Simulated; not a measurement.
The calculation used DFT PBE, scalar-relativistic, plane waves, PAW. Settings: cutoff 420 eV, Γ-centred meshes spaced at most about 0.3 Å⁻¹ (2π included), Gaussian smearing. No spin polarisation.

Each guess is relaxed in cell and atoms at zero pressure, on a coarse mesh first where it starts far from rest and then on a converged one. The steps can't lower the symmetry of the start, but it can rise. Energies are static (0 K, no zero-point motion).

Two unrelaxed guesses for MgCd₃S₄:

A.

```cif
data_structure
_symmetry_space_group_name_H-M 'P4/mmm'
_symmetry_Int_Tables_number 123
_cell_length_a 4.0177
_cell_length_b 4.0177
_cell_length_c 11.3637
_cell_angle_alpha 90.000
_cell_angle_beta 90.000
_cell_angle_gamma 90.000
_cell_volume 183.43
loop_
_atom_site_label
_atom_site_type_symbol
_atom_site_symmetry_multiplicity
_atom_site_Wyckoff_symbol
_atom_site_fract_x
_atom_site_fract_y
_atom_site_fract_z
_atom_site_occupancy
Mg1 Mg 1 b 0.00000 0.00000 0.50000 1
Cd1 Cd 1 a 0.00000 0.00000 0.00000 1
Cd2 Cd 2 h 0.50000 0.50000 0.25000 1
S1 S 2 g 0.00000 0.00000 0.25000 1
S2 S 1 d 0.50000 0.50000 0.50000 1
S3 S 1 c 0.50000 0.50000 0.00000 1
```

B.

```cif
data_structure
_symmetry_space_group_name_H-M 'P-43m'
_symmetry_Int_Tables_number 215
_cell_length_a 5.6818
_cell_length_b 5.6818
_cell_length_c 5.6818
_cell_angle_alpha 90.000
_cell_angle_beta 90.000
_cell_angle_gamma 90.000
_cell_volume 183.43
loop_
_atom_site_label
_atom_site_type_symbol
_atom_site_symmetry_multiplicity
_atom_site_Wyckoff_symbol
_atom_site_fract_x
_atom_site_fract_y
_atom_site_fract_z
_atom_site_occupancy
Mg1 Mg 1 b 0.50000 0.50000 0.50000 1
Cd1 Cd 3 d 0.00000 0.00000 0.50000 1
S1 S 4 e 0.75000 0.75000 0.75000 1
```

Task: Which guess leads to the lower structure, and by how much?

Result: B ends lower, by 112 meV/atom. A: P4/mmm at 22.9 Å³/atom → P4/mmm at 20.1 Å³/atom; B: P-43m at 22.9 Å³/atom → P-43m at 25.2 Å³/atom. Counting S atoms around Cd and Mg (those within 1.25 times the shortest such distance or 1.15 times the sum of covalent radii), the end of A has Mg 6, Cd 6 and the end of B has Mg 4, Cd 4. End of A. Conventional cell: a = 3.844 Å, c = 10.894 Å. Around Mg lie 6 S at 2.66–2.72 Å; Cd on a site of symmetry 4/mmm is surrounded by 6 S at 2.72–2.79 Å; S on a site of symmetry 4mm has 1 Mg at 2.66 Å and 5 Cd at 2.72–2.79 Å; 3 more sites not described. End of B. Conventional cell: a = 5.867 Å. Mg is surrounded by 4 S at 2.47 Å; Cd has 4 S at 2.56 Å; S is surrounded by 1 Mg at 2.47 Å and 3 Cd at 2.56 Å.

Shaken at random and relaxed again, the end of A came back. Shaken at random and relaxed again, the end of B came back.
